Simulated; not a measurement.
The cell is an ordered 6-atom cell of Ga2BSb3 on the zincblende lattice (P3m1); cell and atoms were relaxed with r2SCAN. B has 4 Sb at 2.28–2.48 Å; Ga has 4 Sb at 2.59–2.64 Å; Ga has 4 Sb at 2.58–2.63 Å; Sb has 3 B at 2.48 Å and 1 Ga at 2.64 Å; Sb has 4 Ga at 2.59–2.63 Å; Sb has 1 B at 2.28 Å and 3 Ga at 2.58 Å.

Space group P3m1 (No. 156). a = 4.138 Å, b = 4.138 Å, c = 10.198 Å, α = 90.00°, β = 90.00°, γ = 120.00°
```json
{"atom": "B", "site": "1a", "symmetry": "3m.", "x": "0.0000", "y": "0.0000", "z": "0.0030"}
{"atom": "Ga", "site": "1c", "symmetry": "3m.", "x": "0.6667", "y": "0.3333", "z": "0.6783"}
{"atom": "Ga", "site": "1b", "symmetry": "3m.", "x": "0.3333", "y": "0.6667", "z": "0.3237"}
{"atom": "Sb", "site": "1c", "symmetry": "3m.", "x": "0.6667", "y": "0.3333", "z": "0.9369"}
{"atom": "Sb", "site": "1b", "symmetry": "3m.", "x": "0.3333", "y": "0.6667", "z": "0.5811"}
{"atom": "Sb", "site": "1a", "symmetry": "3m.", "x": "0.0000", "y": "0.0000", "z": "0.2270"}
```

The questions ask for values computed with an electronic-structure code on this geometry. Note: simulated data, non-magnetic, for a generated structure that need not be the stable one.

Task: What gap does PBE give, and where are the band edges?

Result: PBE gives no gap: the lowest nominally empty band dips 0.32 eV below the top of the last filled one (its bottom at A, the top at Γ), so the cell is a metal or semimetal at this level.

Task: How does the gap change from PBE to PBE+SOC (12×12×4)?

Result: With PBE+SOC the bands overlap by 0.06 eV (counted from 1, band 74 peaks at Γ and band 75 bottoms out at A): no gap.

Task: How does the gap change from PBE to r2SCAN (12×12×4)?

Result: With r2SCAN the bands overlap by 0.30 eV (counted from 1, band 37 peaks at Γ and band 38 bottoms out at A): no gap.

Only the levels marked +SOC include spin-orbit coupling.

Run times: 5 timed runs behind this (inputs of 6 atoms) needed 21 to 99 s of wall time each (median 28 s), on 4 threads of Arm Neoverse V1. Of these: PBE relaxation, 21 s; PBE band structure, 22 s; r2SCAN single point, 28 s; r2SCAN relaxation, 32 s. Launch command: `dft run input.yaml --threads 4 --pin off --max-ram 6451MiB --backend cpu --events-out ev --progress --plain --runs-dir out`. This isn't a like-for-like benchmark. The hosts were shared, so the times are rough. The program was a development build.
